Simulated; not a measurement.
SnSe (GeS-type puckered monolayer) was put through the program (plane waves). The cell was relaxed with r2SCAN and then strained (uniaxial +4.0 % along x, other directions held), with the atoms relaxed again with r2SCAN; k points keep the names of the unstrained zone.

Structure:
```cif
data_structure
_symmetry_space_group_name_H-M 'P 1'
_symmetry_Int_Tables_number 1
_cell_length_a 4.7899
_cell_length_b 4.1612
_cell_length_c 28.9677
_cell_angle_alpha 90.000
_cell_angle_beta 90.000
_cell_angle_gamma 90.000
_cell_volume 577.37
loop_
_atom_site_label
_atom_site_type_symbol
_atom_site_fract_x
_atom_site_fract_y
_atom_site_fract_z
_atom_site_occupancy
Sn1 Sn 0.10725 0.00000 0.37793 1
Se1 Se 0.49275 0.50000 0.36927 1
Sn2 Sn 0.60725 0.50000 0.27797 1
Se2 Se 0.99275 0.00000 0.28663 1
```
The sheet repeats along a and b alone.

What the program printed (shortened):
```
scf.n_extra_bands = 5 over 30 filled bands (N_el = 60.0): the run solves 35 bands
Pseudopotential: Sn, paw, valence charge 14, recommended cutoff 500 eV (meta_gga)
Pseudopotential: Se, paw, valence charge 16, recommended cutoff 500 eV (meta_gga)
Functional definition: r2SCAN
Crystal: 4 atoms, lattice volume = 577.374 Å³
Basis set: ecut = 500 eV, 14723 PW (Γ)
Bands: 35, of which v1, the nominal top of the filled ones, is band 30 counted from 1 (29 counted from 0)
Symmetry: 4 space group operations
Space group: Pmn21 (ITA 31)
k-points: 16 of 36 (time reversal used)
SCF 1 converged in 7 iterations: F = -23035.038135 eV  dr2 = 9.59e-8
WARN: The output density's exchange-correlation potential varies sharply where the density is thin. Do not read a vacuum level from v_tot or v_xc, or from such a field of the output density. […]
Free energy (F): -23035.038135 eV
Fermi energy:    -5.036517 eV
--- Per-component energies (eV) ---
  E_band       = -1787.075588
  E_kinetic    = 606.280523
  E_local      = -99069.212034
  E_nonlocal   = -1257.292461
  E_hartree    = 49316.858527
  E_xc         = -946.288223
  E_vxc        = -420.426154
  E_paw        = -12162.478150
  E_vpaw       = -304.222971
  E_vtau       = 24.051204
  E_ewald      = 40479.152998
  E_core_change = -2.058901
--- Forces (eV/Å), atoms counted from 1 ---
  atom   1  Sn      0.00049      0.00000      0.00150
  atom   2  Se    -0.00049      0.00000      0.00007
  atom   3  Sn      0.00049      0.00000    -0.00150
  atom   4  Se    -0.00049      0.00000    -0.00007
--- 2D stress c σ (N/m, compression-positive) ---
       -0.487190       0.000000       0.000000
        0.000000      -0.609072       0.000000
        0.000000       0.000000       0.000000
  P = ½ c Tr σ = -0.5481 N/m
--- Band table (eV; the first three rows and the last of 16) ---
  k-point 0: bands = […, -8.4998, -7.8805, -7.5951, -6.3921, -6.3491, -5.0674, -2.9204, -1.7007 (-1.7007°), -1.3508 (-1.3508°), -0.5944, …]
  k-point 1: bands = […, -8.3382, -7.8925, -7.5328, -6.5854, -6.0132, -5.2000, -2.7215, -1.9150, -1.2229 (-1.2228°), -1.1200, …]
  k-point 2: bands = […, -7.9050, -7.7986, -7.1091, -6.6491, -5.6580, -5.5800, -3.1135, -2.1922, -1.9087, -1.8735, …]
  k-point 15: bands = […, -8.7536, -8.7536, -8.0072, -8.0072, -6.1274, -6.1274, -1.3566, -1.3566, -0.3501, -0.3501, …]
```

Levels at the listed points, from bands.tsv (eV from the Fermi energy, bands near the gap, counted from 0):
```tsv
# k_distance	band_25	band_26	band_27	band_28	band_29	band_30	band_31	band_32	band_33
# fermi_ev = -5.036517
# [0, 0, 0] at k_distance = 0.000000
# [0.5, 0, 0] at k_distance = 0.655873
# [0.5, 0.5, 0] at k_distance = 1.410854
# [0, 0.5, 0] at k_distance = 2.066728
# [0.4, 0, 0] at k_distance = 2.986133
# [0.388021, 0, 0] at k_distance = 3.001846
# [0, 0.408854, 0] at k_distance = 3.801966
# levels_relative_to = fermi_ev
0.000	-2.844	-2.559	-1.356	-1.313	-0.031	2.116	3.336	3.686	4.442
0.656	-2.086	-1.677	-1.677	-0.192	-0.192	2.220	2.220	3.621	3.621
1.411	-3.717	-2.971	-2.971	-1.091	-1.091	3.680	3.680	4.686	4.686
2.067	-2.533	-1.769	-1.769	-0.679	-0.679	1.968	1.968	3.063	3.063
2.986	-1.923	-1.816	-1.484	-0.598	0.098	1.922	2.725	3.327	3.486
3.002	-1.953	-1.803	-1.467	-0.630	0.100	1.923	2.779	3.274	3.487
3.802	-2.629	-1.886	-1.675	-0.685	-0.590	1.761	2.484	2.954	3.297
```
In order the rows are Γ, X, S, Y, Γ–X (0.80), Γ–X (0.78), Γ–Y (0.82).

**Question.** Reconstruct the input.

**Answer.**
```yaml
crystal:
  # lattice and atoms as above
  periodic: [true, true, false]
kpoints:
  mp_grid: { grid: [6, 6, 1] }
  band_path:
    path:
      - [0.0, 0.0, 0.0]
      - [0.5, 0.0, 0.0]
      - [0.5, 0.5, 0.0]
      - [0.0, 0.5, 0.0]
      - [0.4, 0.0, 0.0]
      - [0.388021, 0.0, 0.0]
      - [0.0, 0.408854, 0.0]
    npoints: 1
hamiltonian:
  xc: r2scan
scf:
  occupations: { method: fixed }
  n_extra_bands: 5
output:
  forces: true
  stress: true
  eigenvalues: true
```
A stress in N/m and a mesh with one point along c mark a sheet. A single point prints forces and stress when the output block asks for them. Keys that only write grids to files are left aside. Not every key shows in the log; this is the file that was used, less any keys that only write grids.

Command: `dft run input.yaml --threads 2 --pin off --max-ram 29491MiB --backend cpu --events-out ev --progress --plain --runs-dir out`. Wall time 34 s on 2 threads of AMD EPYC 7R13 Processor (Zen 3), on a shared host, load about 0.7 per core; peak host memory 1.8 GiB.

Simulation only: spin-unpolarised, and no claim that this is the phase found in nature.

No spin-orbit coupling is included; it can move band edges with weight on the heavy atoms by tenths of an eV.
